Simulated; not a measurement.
Structure: NiSe2 as a 2H monolayer, at its r2SCAN minimum. The sheet's in-plane cell has a = 3.538 Å, b = 3.538 Å (γ = 120.0°), and its outermost atoms lie 2.52 Å apart along the normal. Ni has 6 Se at 2.40 Å; Se has 3 Ni at 2.40 Å and 1 Se at 2.52 Å.

3 runs of the program on this cell differ in the functional (and in the settings that go with it). Levels are in eV from each run's valence top; v1 is the last filled band, c1 the first empty one.

Run A, mean stress 0.0 N/m (compression positive):
```
     point     v5     v3     v1     c1    c2    c3
         Γ  -3.48  -1.02   0.00   0.39  0.39  3.30
         M  -4.09  -2.41  -1.94   0.54  1.09  3.75
         K  -4.16  -2.78  -1.63  -0.46  1.27  5.08
Γ–M (0.30)  -3.66  -1.02  -0.48  -0.25  0.43  3.89
```

Run B, mean stress -3.0 N/m (compression positive):
```
     point     v5     v3     v1     c1    c2    c3
         Γ  -3.52  -1.15   0.00   0.32  0.32  2.57
         M  -3.93  -2.49  -1.91   0.43  0.85  3.22
         K  -4.03  -2.73  -1.60  -0.62  1.04  4.54
Γ–M (0.30)  -3.67  -1.06  -0.47  -0.45  0.35  3.50
```

Run C, mean stress +0.2 N/m (compression positive):
```
     point     v5     v3     v1    c1    c2    c3
         Γ  -3.48  -0.38   0.00  1.25  1.25  3.77
         M  -4.17  -2.87  -2.20  1.48  2.12  4.59
         K  -3.95  -3.52  -2.27  0.35  2.33  5.81
Γ–M (0.30)  -3.66  -1.18  -0.44  0.55  1.31  4.19
```

Question: Match the runs to LDA, r2SCAN, HSE06.

Answer: A is r2SCAN, B is LDA, C is HSE06. In order of the gap: LDA none (overlap 0.62), r2SCAN none (overlap 0.46), HSE06 0.35 eV.

All values are calculated for a non-magnetic cell, which may be hypothetical.

Spin-orbit coupling is left out.

The program warns that its thresholds are loose for a hybrid's stress.

Where bands overlap, v1 and c1 are numbered by the electron count and aren't everywhere filled or empty.

Overlapping bands make a metal at that level, for which these meshes are coarse; small forces, stresses and energy differences are uncertain.

The meshes of the hybrids are coarse, so their gaps aren't converged to the digits shown.

Time and hardware: 6 timed runs behind this (inputs of 3 atoms) took 7.6 to 34 s of wall time each (median 17 s), on 2 threads of AMD EPYC 7R13 (Zen 3), plus one NVIDIA H100 GPU for 3 of the runs. Of these: LDA single point, 7.6 s on 2 threads; r2SCAN single point, 18 s on 2 threads; r2SCAN relaxation, 22 s on one NVIDIA H100 GPU, with 2 threads; HSE06 single point, 34 s on one NVIDIA H100 GPU, with 2 threads. This isn't a like-for-like benchmark. The hosts were shared with other jobs. The program was a development build.
